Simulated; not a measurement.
**BeH₂: rattling a relaxed structure**

The structure comes from a generated guess, relaxed at this level; another structure or a mixture of phases may lie lower.

All numbers below come from an electronic-structure code, DFT PBE, scalar-relativistic, plane waves, PAW. Cutoff 420 eV; k points 6×6×4 on the computed 18-atom cell (Γ-centred); Gaussian smearing, width 0.02 eV; no spin polarisation.

The cell below (18 atoms, space group P6_122 (No. 178)) is relaxed within its symmetry.

```
Be H
1.0
     6.35713    0.00000    0.00000
    -3.17856    5.50543    0.00000
     0.00000    0.00000    6.12094
Be H
6 12
Direct
  0.23176 0.46353 0.25000
  0.53647 0.76824 0.58333
  0.23176 0.76824 0.91667
  0.76824 0.53647 0.75000
  0.46353 0.23176 0.08333
  0.76824 0.23176 0.41667
  0.39352 0.60648 0.41667
  0.21296 0.60648 0.08333
  0.29734 0.29734 0.16667
  0.00000 0.29734 0.33333
  0.39352 0.78704 0.75000
  0.70266 0.70266 0.66667
  0.70266 0.00000 0.50000
  0.00000 0.70266 0.83333
  0.29734 0.00000 0.00000
  0.60648 0.39352 0.91667
  0.78704 0.39352 0.58333
  0.60648 0.21296 0.25000
```

For the test it was strained at random (σ = 1.5 % a component), the atoms were moved at random (σ = 0.15 Å), and all was relaxed again on a coarse 2×3×3 mesh (in the run’s order of axes) with 0.10 eV smearing, with no symmetry imposed.

Task: Does it come back?

Result: It doesn't return. The energy falls by 31 meV/atom on that mesh, the volume changes by -20.5 %, and the end has space group P6_1 (No. 169) at a loose tolerance. Relaxed again on a 6×6×4 mesh with 0.02 eV smearing, the new structure lies 31 meV/atom below the first (mesh in the axes of the run's cell; the cell below is made exact in the group named). Space group P6_1 (No. 169), hexagonal, a = 5.996 Å, c = 5.438 Å. Be has 4 H at 1.42–1.43 Å; H on its first site has 2 Be at 1.42–1.43 Å; around H on its second site lie 2 Be at 1.42–1.43 Å.

```
Be H
1.0
     5.99576    0.00000    0.00000
    -2.99788    5.19248    0.00000
     0.00000    0.00000    5.43760
Be H
6 12
Direct
  0.27731 0.47352 0.91334
  0.52648 0.80379 0.24667
  0.19621 0.72269 0.58001
  0.72269 0.52648 0.41334
  0.47352 0.19621 0.74667
  0.80379 0.27731 0.08001
  0.49454 0.70556 0.00273
  0.21102 0.50546 0.66940
  0.35753 0.28531 0.91813
  0.07221 0.35753 0.08480
  0.29444 0.78898 0.33606
  0.64247 0.71469 0.41813
  0.71469 0.07221 0.25147
  0.92779 0.64247 0.58480
  0.28531 0.92779 0.75147
  0.50546 0.29444 0.50273
  0.78898 0.49454 0.16940
  0.70556 0.21102 0.83606
```

Wall times with 18 atoms in the input, where recorded: PBE single point, 3 s; PBE cell relaxation (3 runs), 25 to 79 s each. They ran on one thread of Arm Neoverse V1. Launch command: `dft run input.yaml --threads 1 --pin off --max-ram 2560MiB --backend cpu --events-out ev --progress --plain --runs-dir out`. This isn't a like-for-like benchmark. The hosts were shared with other jobs. The program was a development build.
